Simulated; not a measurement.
Input

```yaml
crystal:
  lattice:
    - [0.0, 2.7903079534, 2.7903079534]
    - [2.7903079534, 0.0, 2.7903079534]
    - [2.7903079534, 2.7903079534, 0.0]
  atoms:
    - { symbol: Os, position: [0.125, 0.125, 0.125] }
    - { symbol: Os, position: [0.875, 0.875, 0.875] }
hamiltonian:
  xc: rpbe
  pseudopotentials:
    kind: paw
    paw:
      Os: "pseudopotentials/Os.paw"
basis:
  ecutwfc: 420
  fft_grid_basis: typed
kpoints:
  mp_grid: { grid: [16, 16, 16], shift: [0, 0, 0] }
magnetization:
  spin_polarized: false
scf:
  occupations: { method: fermi_dirac, width: 0.1 }
```

Terminal output

```
Engine: dft, aarch64-unknown-linux-gnu
Pseudopotentials: kind: paw
Pseudopotential: Os, paw, valence charge 16, recommended cutoff 420 eV (normal) 
Functional definition: RPBE
  parameter kappa = 0.804
  parameter beta = 0.06672455060314922
  exchange = rpbe_x(kappa = kappa, mu = beta*pi^2/3)
  correlation = pbe_c(beta = beta)
Crystal: 2 atoms, lattice volume = 43.450 Å³
Basis set: ecut = 420 eV, 869 PW (Γ)
Bands: 20, of which v1, the nominal top of the filled ones, is band 16 counted from 1 (15 counted from 0)
Symmetry: 48 space group operations
Space group: Fd-3m (ITA 227), of the structure as read, at distance tolerance 3.5e-5 Å
k-points: 145 of 4096
Non-local potential: Os, projectors of the file, l = 0: 3, l = 1: 2, l = 2: 2, l = 3: 1
PAW form: soft (Blöchl's): semilocal exchange-correlation on the pseudo side does not see the compensation charge
PAW frozen core: Os, regenerated for the run's functional, and the local potential with it (the file was generated under x = pbe(κ = 0.804, μ = 0.2195149727645171), c = pbe(β = 0.06672455060314922))
PAW one-centre angular grid: Os, 590 points (default); XC on 64 Gauss nodes
Initial density: superposition of atomic densities (neutral atoms: chi_scale 0, normalization atom), corrected by the library's trained network
Initial wavefunctions: pseudopotential atomic-orbital guess
Functional: x = rpbe, c = pbe(β = 0.06672455060314922)
SCF iter   1: F=—  HF=-22793.028751 eV  |F-HF|=—  |Δ(HF+E_count)|=         —  Δρ=1.04e-2  dr2=6.28e-2  ethr=1.77e-3  ⟨swp⟩=5.1  Hψ=11940  notcnv=0
SCF iter   2: F=—  HF=-22793.017110 eV  |F-HF|=—  |Δ(HF+E_count)|=   1.16e-2  Δρ=5.36e-3  dr2=1.90e-2  ethr=1.96e-4  ⟨swp⟩=1.0  Hψ=4066  notcnv=0
SCF iter   3: F=—  HF=-22793.013356 eV  |F-HF|=—  |Δ(HF+E_count)|=   3.75e-3  Δρ=1.17e-3  dr2=7.77e-4  ethr=5.95e-5  ⟨swp⟩=2.0  Hψ=4077  notcnv=0
SCF iter   4: F=—  HF=-22793.013446 eV  |F-HF|=—  |Δ(HF+E_count)|=   8.98e-5  Δρ=3.03e-4  dr2=6.65e-5  ethr=2.43e-6  ⟨swp⟩=2.3  Hψ=4102  notcnv=0
SCF iter   5: F=—  HF=-22793.013471 eV  |F-HF|=—  |Δ(HF+E_count)|=   2.56e-5  Δρ=9.65e-5  dr2=3.26e-6  ethr=2.08e-7  ⟨swp⟩=2.0  Hψ=4094  notcnv=0
SCF iter   6: F=—  HF=-22793.013477 eV  |F-HF|=—  |Δ(HF+E_count)|=   5.41e-6  Δρ=2.28e-5  dr2=1.70e-7  ethr=1.02e-8  ⟨swp⟩=2.0  Hψ=4123  notcnv=0
SCF iter   7: F=-22793.013477 eV  HF=-22793.013477 eV  |F-HF|=1.12e-8  |Δ(HF+E_count)|=   5.15e-7  Δρ=3.64e-6  dr2=3.59e-9  ethr=3.13e-10  ⟨swp⟩=2.5  Hψ=5791  notcnv=0
SCF 1 converged in 7 iterations: F = -22793.013477 eV  dr2 = 3.59e-9
SCF converged after 7 iterations
Free energy (F): -22793.013477 eV
Harris-Foulkes:  -22793.013477 eV  (|F-HF|=1.12e-8)
Internal energy: -22792.955193 eV  (E = F + TS)
E sigma→0 (E₀):  -22792.984335 eV
Entropy (-TS):   -0.058285 eV (-29.142 meV/atom)
Fermi energy:    15.026846 eV
--- Per-component energies (eV) ---
  E_band       = -460.512768
  E_kinetic    = 1118.933486
  E_local      = -2945.562205  (includes V_loc(G=0)·N_el)
  E_nonlocal   = -2.568034
  E_hartree    = 1174.215941
  E_xc         = -529.747481
  E_vxc        = -562.006149  (∫ρ·V_xc dr)
  E_paw        = -18049.897566  (= ΣΔE_a)
  E_vpaw       = -417.739714  (= ΣTr[D̂ρ^β])
  E_aug_tail   = -0.000126  (compensation charges beyond the density's cutoff)
  E_ewald      = -3558.281693
  E_core_change = -0.047515  (= ΣΔE_core)
  E_smearing   = -0.058285  (= −TS)
  E_closure    = -0.000000  (closes the sum)
  Σ components = -22793.013477   (vs F -22793.013477, Δ=0.00e0)
```

Timing: the run behind this (2 atoms in its input) took 2.3 s of wall time on 2 threads of Arm Neoverse V2. The host was shared, so the time is rough. The program was a development build.
